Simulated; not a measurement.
An input:

```yaml
crystal:
  lattice:
    - [-2.6859639628, 2.6859639628, 2.6859639628]
    - [2.6859639628, -2.6859639628, 2.6859639628]
    - [2.6859639628, 2.6859639628, -2.6859639628]
  atoms:
    - { symbol: Rb, position: [0.0, 0.0, 0.0] }
hamiltonian:
  xc: lda
  pseudopotentials:
    kind: paw_fr
    paw:
      Rb: "pseudopotentials/Rb.paw"
basis:
  ecutwfc: 420
  fft_grid_basis: typed
kpoints:
  mp_grid: { grid: [8, 8, 8], shift: [0, 0, 0] }
magnetization:
  noncollinear: true
  spin_orbit: true
scf:
  occupations: { method: fermi_dirac, width: 0.1 }
```

and its output:

```
Warning: the record states the generating functional pbe (its physics header spells it `PBE`), which answers neither for hamiltonian.xc's functional nor for the lda family's — results may be inconsistent (PPs are generated against a specific XC)
Engine: dft, x86_64-unknown-linux-gnu
Pseudopotentials: kind: paw_fr
Pseudopotential: Rb, paw_fr, valence charge 9, recommended cutoff 420 eV (normal) 
Functional definition: SPW92
  exchange = slater_x
  correlation = pw_c
non-collinear run that drives no moment, with spin-orbit: no starting moment large enough to seed its density (crystal.atoms[].spin), no starting occupations that ask for one, no magnetisation constraint and no magnetic field, so the semilocal B_xc is pinned to zero
Crystal: 1 atoms, lattice volume = 77.510 Å³
Basis set: ecut = 420 eV, 1505 PW (Γ)
Bands: 18, of which v1, the nominal top of the filled ones, is band 9 counted from 1 (8 counted from 0)
Symmetry: 48 space group operations + 48 with time reversal
Magnetic group: BNS 229.141 (UNI 1643), of the structure as read, at distance tolerance 4.3e-5 Å
k-points: 29 of 512
Projection manifold: j_resolved (fully-relativistic pseudo-atomic orbitals)
Non-local potential: Rb, projectors of the file, l = 0: 3, l = 1: 4, l = 2: 4
PAW form: soft (Blöchl's): semilocal exchange-correlation on the pseudo side does not see the compensation charge
PAW frozen core: Rb, regenerated for the run's functional, and the local potential with it (the file was generated under x = pbe(κ = 0.804, μ = 0.2195149727645171), c = pbe(β = 0.06672455060314922))
PAW one-centre angular grid: Rb, 110 points (default); XC on 64 Gauss nodes
Initial density: superposition of atomic densities (chi_scale 0.1, normalization cell)
Initial wavefunctions: pseudopotential atomic-orbital guess
Functional: x = slater, c = lda
SCF iter   1: F=—  HF=-3171.271264 eV  |F-HF|=—  |Δ(HF+E_count)|=         —  Δρ=3.52e-3  dr2=1.95e-2  dr2_m=0.00e0 (ungated)  ethr=3.10e-3  |M|=0.00e0 ∫|m|=0.00e0 μB  |m|>n=0.0e0 m-floor=0.0e0 τ_xc=0.0e0  β_m=0.30  ⟨swp⟩=7.3  Hψ=1585  notcnv=0
spin=Noncollinear: Kerker preconditioning applied to the charge; magnetization (m_x, m_y, m_z) channels mix plain (no charge-response kernel on spin).
SCF iter   2: F=—  HF=-3171.268581 eV  |F-HF|=—  |Δ(HF+E_count)|=   2.68e-3  Δρ=2.76e-3  dr2=1.27e-2  dr2_m=0.00e0 (ungated)  ethr=2.17e-4  |M|=0.00e0 ∫|m|=0.00e0 μB  |m|>n=0.0e0 m-floor=0.0e0 τ_xc=0.0e0  β_m=0.54  ⟨swp⟩=1.3  Hψ=391  notcnv=0  defer=2
SCF iter   3: F=—  HF=-3171.263420 eV  |F-HF|=—  |Δ(HF+E_count)|=   5.16e-3  Δρ=7.70e-4  dr2=1.12e-3  dr2_m=0.00e0 (ungated)  ethr=1.41e-4  |M|=0.00e0 ∫|m|=0.00e0 μB  |m|>n=0.0e0 m-floor=0.0e0 τ_xc=0.0e0  β_m=0.82  ⟨swp⟩=2.0  Hψ=352  notcnv=0  defer=2
SCF iter   4: F=—  HF=-3171.263275 eV  |F-HF|=—  |Δ(HF+E_count)|=   1.45e-4  Δρ=1.45e-4  dr2=1.19e-5  dr2_m=0.00e0 (ungated)  ethr=1.25e-5  |M|=0.00e0 ∫|m|=0.00e0 μB  |m|>n=0.0e0 m-floor=0.0e0 τ_xc=0.0e0  β_m=0.91  ⟨swp⟩=2.0  Hψ=334  notcnv=0  defer=2
SCF iter   5: F=—  HF=-3171.263328 eV  |F-HF|=—  |Δ(HF+E_count)|=   5.32e-5  Δρ=3.20e-5  dr2=1.16e-6  dr2_m=0.00e0 (ungated)  ethr=1.33e-7  |M|=0.00e0 ∫|m|=0.00e0 μB  |m|>n=0.0e0 m-floor=0.0e0 τ_xc=0.0e0  β_m=0.96  ⟨swp⟩=1.6  Hψ=266  notcnv=0  defer=2
SCF iter   6: F=-3171.263330 eV  HF=-3171.263330 eV  |F-HF|=9.70e-8  |Δ(HF+E_count)|=   1.56e-6  Δρ=7.68e-6  dr2=6.38e-8  dr2_m=0.00e0 (ungated)  ethr=1.11e-9  |M|=0.00e0 ∫|m|=0.00e0 μB  |m|>n=0.0e0 m-floor=0.0e0 τ_xc=0.0e0  ⟨swp⟩=2.0  Hψ=674  notcnv=0
SCF 1 converged in 6 iterations: F = -3171.263330 eV  dr2 = 6.38e-8
SCF converged after 6 iterations
Magnetization: |M| = 0.0000 μB,  M = (+0.0000, +0.0000, +0.0000) μB
Absolute magnetization: 0.0000 μB (∫|m|)
  site 0: m = (+0.0000, +0.0000, +0.0000) μB, |m| = 0.0000 μB  (R = 1.92 Å)
Free energy (F): -3171.263330 eV
Harris-Foulkes:  -3171.263330 eV  (|F-HF|=9.70e-8)
Internal energy: -3171.230300 eV  (E = F + TS)
E sigma→0 (E₀):  -3171.246815 eV
Entropy (-TS):   -0.033030 eV (-33.030 meV/atom)
Fermi energy:    2.432569 eV
--- Per-component energies (eV) ---
  E_band       = -113.740014
  E_kinetic    = 191.196685
  E_local      = -679.371022  (includes V_loc(G=0)·N_el)
  E_nonlocal   = 178.097194
  E_hartree    = 185.376813
  E_xc         = -127.558836
  E_vxc        = -134.420831  (∫ρ·V_xc dr)
  E_paw        = -2524.161710  (= ΣΔE_a)
  E_vpaw       = -39.994863  (= ΣTr[D̂ρ^β])
  E_aug_tail   = -0.000002  (compensation charges beyond the density's cutoff)
  E_ewald      = -395.081379
  E_core_change = 0.271959  (= ΣΔE_core)
  E_smearing   = -0.033030  (= −TS)
  E_closure    = 0.000000  (closes the sum)
  Σ components = -3171.263330   (vs F -3171.263330, Δ=0.00e0)
```

Cost: a run of the calculation behind this took 0.72 s of wall time on 4 threads (processor not recorded). The program was a development build.
